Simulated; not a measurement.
SnTe₃ under compression: one row to predict

The cell was found from a proposed guess, not taken from experiment.

Level of theory: DFT PBE, scalar-relativistic, plane waves, PAW. Settings of the last relaxation (4-atom cell): 420 eV, 8×8×6 k points, Gaussian smearing of 0.10 eV, no spin polarisation.

```cif
data_structure
_symmetry_space_group_name_H-M 'P4/mmm'
_symmetry_Int_Tables_number 123
_cell_length_a 4.4910
_cell_length_b 4.4910
_cell_length_c 6.5244
_cell_angle_alpha 90.000
_cell_angle_beta 90.000
_cell_angle_gamma 90.000
_cell_volume 131.59
loop_
_atom_site_label
_atom_site_type_symbol
_atom_site_symmetry_multiplicity
_atom_site_Wyckoff_symbol
_atom_site_fract_x
_atom_site_fract_y
_atom_site_fract_z
_atom_site_occupancy
Sn1 Sn 1 a 0.00000 0.00000 0.00000 1
Te1 Te 1 c 0.50000 0.50000 0.00000 1
Te2 Te 1 d 0.50000 0.50000 0.50000 1
Te3 Te 1 b 0.00000 0.00000 0.50000 1
```

The cell was set to several volumes, with shape and atoms relaxed at each where symmetry leaves them free. Pressure is positive in compression, and energies count from the lowest row. No row has a gap on its mesh.

```tsv
row	V (Å³/atom)	P (GPa)	ΔE (meV/atom)
1	28.950	7.58	82.8
2	29.937	?	?
3	30.924	3.14	18.2
4	31.911	1.44	4.2
5	32.898	0.00	0.0
6	33.885	-1.21	3.9
7	34.872	-2.23	14.7
8	36.188	-3.34	37.9
```

Question: Find B = −V·ΔP/ΔV from rows 4 and 6 and from rows 1 and 3, and from the two its slope B′ and its value B0 at zero pressure.

Answer: Rows 4 and 6 give −(31.911 + 33.885)/2 × (-1.21 − (1.44))/(33.885 − 31.911) = 44.2 GPa at a mean pressure of 0.11 GPa. Rows 1 and 3 give −(28.950 + 30.924)/2 × (3.14 − (7.58))/(30.924 − 28.950) = 67.3 GPa at a mean pressure of 5.36 GPa. So B′ = (67.3 − 44.2)/(5.36 − (0.11)) = 4.40 and B0 = 44.2 − 4.40 × (0.11) = 43.7 GPa. A third-order Birch–Murnaghan fit to all the energies gives B0 = 44.1 GPa and B′ = 4.7.

Question: Estimate the pressure and energy of row 2.

Answer: From row 5, V0 = 32.898 × (1 + (0.00)/43.7) = 32.898 Å³/atom. Murnaghan's form P = (B0/B′)·[(V0/V)^B′ − 1] gives (43.7/4.40) × [(32.898/29.937)^4.40 − 1] = 5.11 GPa; the computed pressure is 5.18 GPa, so the estimate is off by -0.07 GPa. The work of compression from row 3, with the mean of the two pressures, gives ΔE = 18.2 + (5.11 + 3.14)/2 × (30.924 − 29.937)/160.2 × 1000 = 43.6 meV/atom (1 eV/Å³ = 160.2 GPa); the computed value is 43.7 meV/atom.

Spin–orbit coupling, which can matter for Te, is left out. All volumes keep the k mesh of the relaxed cell. Symmetry constrained the relaxation, so the result can be a saddle point.

Wall time of the runs with 4 atoms in the input, where recorded: PBE fixed-volume relaxation (7 runs), 15 to 32 s each; PBE cell relaxation (2 runs), 12 to 41 s each. They ran on one thread of Intel Xeon 6975P-C (Granite Rapids). Launch command: `dft run input.yaml --threads 1 --pin off --max-ram 2560MiB --backend cpu --events-out ev --progress --plain --runs-dir out`. The times give a sense of scale, and aren't a controlled comparison. The hosts were shared, and the program was a development build.
